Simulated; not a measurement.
Theory: DFT PBE, scalar-relativistic, plane waves, PAW. All cells share a 420 eV cutoff and Γ-centred k meshes spaced about 0.3 Å⁻¹ or finer (0.25 for metals, 2π included). No spin polarisation.

Relaxed structures of Sb2Te3O2, with energies over the first row. Coordination counts Sb or Te atoms around O (for each partner element, those within 1.25 times its shortest distance or 1.15 times the sum of covalent radii, where it is the nearest in units of that sum or under 1.3; a plus sign parts groups by distance over the sum of covalent radii; a slash parts the counts of unlike sites).

| # | form | sites | V (Å³/atom) | coordination | ΔE (meV/atom) |
| --- | --- | --- | --- | --- | --- |
| 1 | Cm | Sb 4b; Te 4b, 2a; O 4b | 33.5 | O 2 | 0 |
| 2 | P-4m2 | Sb 2g; Te 2g, 1d; O 1a, 1b | 23.7 | O 4 | 62 |
| 3 | I4/mmm | Sb 4e; Te 4e, 2a; O 4d | 21.8 | O 4 | 62 |

A further structure, relaxed alike:

```cif
data_structure
_symmetry_space_group_name_H-M 'P3m1'
_symmetry_Int_Tables_number 156
_cell_length_a 4.0205
_cell_length_b 4.0205
_cell_length_c 11.7169
_cell_angle_alpha 90.000
_cell_angle_beta 90.000
_cell_angle_gamma 120.000
_cell_volume 164.03
loop_
_atom_site_label
_atom_site_type_symbol
_atom_site_symmetry_multiplicity
_atom_site_Wyckoff_symbol
_atom_site_fract_x
_atom_site_fract_y
_atom_site_fract_z
_atom_site_occupancy
Sb1 Sb 1 b 0.33333 0.66667 0.00701 1
Sb2 Sb 1 c 0.66667 0.33333 0.24797 1
Te1 Te 1 a 0.00000 0.00000 0.43273 1
Te2 Te 1 a 0.00000 0.00000 0.81348 1
Te3 Te 1 b 0.33333 0.66667 0.62608 1
O1 O 1 b 0.33333 0.66667 0.18680 1
O2 O 1 c 0.66667 0.33333 0.06093 1
```

Question: Place it among the others.

Answer: It is the highest, 130 meV/atom above row 1, with space group P3m1 (No. 156) and 23.4 Å³/atom. Counting Sb or Te atoms around O, this cell has O 1+3/4 and row 1 has O 2. Row 1 holds Te–Te nets (shortest 3.03 Å); in this cell the shortest Te–Te distance is 3.20 Å, near bonding range too. Sb on its first site is surrounded by 1 O at 2.11 Å, 3 O at 2.41 Å and 3 Te at 3.24 Å; around Sb on its second site lie 1 O at 2.19 Å, 3 O at 2.43 Å and 3 Te at 3.17 Å; Te on its first site is surrounded by 3 Sb at 3.17 Å and 3 Te at 3.24 Å; O on its first site is surrounded by 1 Sb at 2.11 Å, 3 Sb at 2.43 Å and 3 O at 2.75 Å; 3 more sites not described.

The k mesh leaves some 4 meV/atom of noise in the energy of each metallic cell. These runs have no spin–orbit coupling, which can matter for Sb and Te. Cells relaxed within their symmetry can be saddle points.

Cost: 4 of the runs behind this (PBE cell relaxation; inputs of 7 atoms) needed 4.8 to 15 min of wall time each, on 1 to 4 threads of Intel Xeon at 2.5 GHz (Skylake/Cascade Lake). Launch command of the longest: `dft run input.yaml --threads 1 --pin off --max-ram 2560MiB --backend cpu --events-out ev --progress --plain --runs-dir out`. The hosts were shared, so the times are rough. The program was a development build.
